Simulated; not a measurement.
**LuFe$_{2}$O$_{4}$: single run**

The command:

```bash
dft run input.yaml --threads 1 --pin off --max-ram 2560MiB --backend cpu --events-out ev --progress --plain --runs-dir out
```

The input file (plane waves):

```yaml
crystal:
  lattice:
    - [3.441376, 0.066842, 0.03519]
    - [-1.662801, 3.054361, 0.00335]
    - [0.047596, -1.999284, 8.663905]
  atoms:
    - { symbol: Lu, position: [0.032771, 0.007702, 0.993138] }
    - { symbol: Fe, position: [0.267454, 0.425303, 0.643311], spin: 3.9 }
    - { symbol: Fe, position: [0.845802, 0.56157, 0.340444], spin: -3.2 }
    - { symbol: O, position: [0.098713, 0.247536, 0.389426] }
    - { symbol: O, position: [0.854583, 0.761352, 0.643346] }
    - { symbol: O, position: [0.28255, 0.571211, 0.868298] }
    - { symbol: O, position: [0.722637, 0.416548, 0.118234] }
kpoints:
  mp_grid: { grid: [6, 6, 2], shift: [0.5, 0.0, 0.0] }
magnetization:
  spin_polarized: true
scf:
  occupations: { method: fermi_dirac }
  max_iter: 75
hamiltonian:
  pseudopotentials: { kind: paw }
  xc: lda+u
  hubbard:
    projectors: all-electron-ortho-atomic
    sites: [{ species: Fe, l: d, u_eff: 5.65 }]
basis:
  ecutwfc: 500
output:
  forces: true
  stress: true
  eigenvalues: true
```

Origin of the cell: a strained cell with displaced atoms, so it need not be a known compound.

Output:

```
Error: YAML parse error: error: line 23 column 7: hamiltonian.xc: unknown variant `lda+u`, expected one of `lda`, `lda-pw`, `pw92`, `pbe`, `pbesol`, `rpbe`, `revpbe`, `blyp`, `pbe0`, `revpbe0`, `b3lyp`, `b3lyp5`, `hse06`, `wpbeh`, `hiss`, `lc_wpbe`, `cam_b3lyp`, `hf`, `r2scan`, `r2scanh`, `r2scan0`, `r2scan50`
  --> <input>:23:7
   |
21 | hamiltonian:
22 |   pseudopotentials: { kind: paw }
23 |   xc: lda+u
   |       ^ hamiltonian.xc: unknown variant `lda+u`, expected one of `lda`, `lda-pw`, `pw92`, `pbe`, `pbesol`, `rpbe`, `revpbe`, `blyp`, `pbe0`, `revpbe0`, `b3lyp`, `b3lyp5`, `hse06`, `wpbeh`, `hiss`, `lc_wpbe`, `cam_b3lyp`, `hf`, `r2scan`, `r2scanh`, `r2scan0`, `r2scan50`
24 |   hubbard:
25 |     projectors: all-electron-ortho-atomic
   |
```

Problem. What is wrong with this input?

Solution. It holds an unknown functional: `hamiltonian.xc` typed as lda+u. The input was rejected before any iteration.

The run behind this (7 atoms in its input) lasted 0.01 s of wall time on one thread of Intel Xeon 6975P-C (Granite Rapids). The host was shared, so the time is rough. The program was a development build.
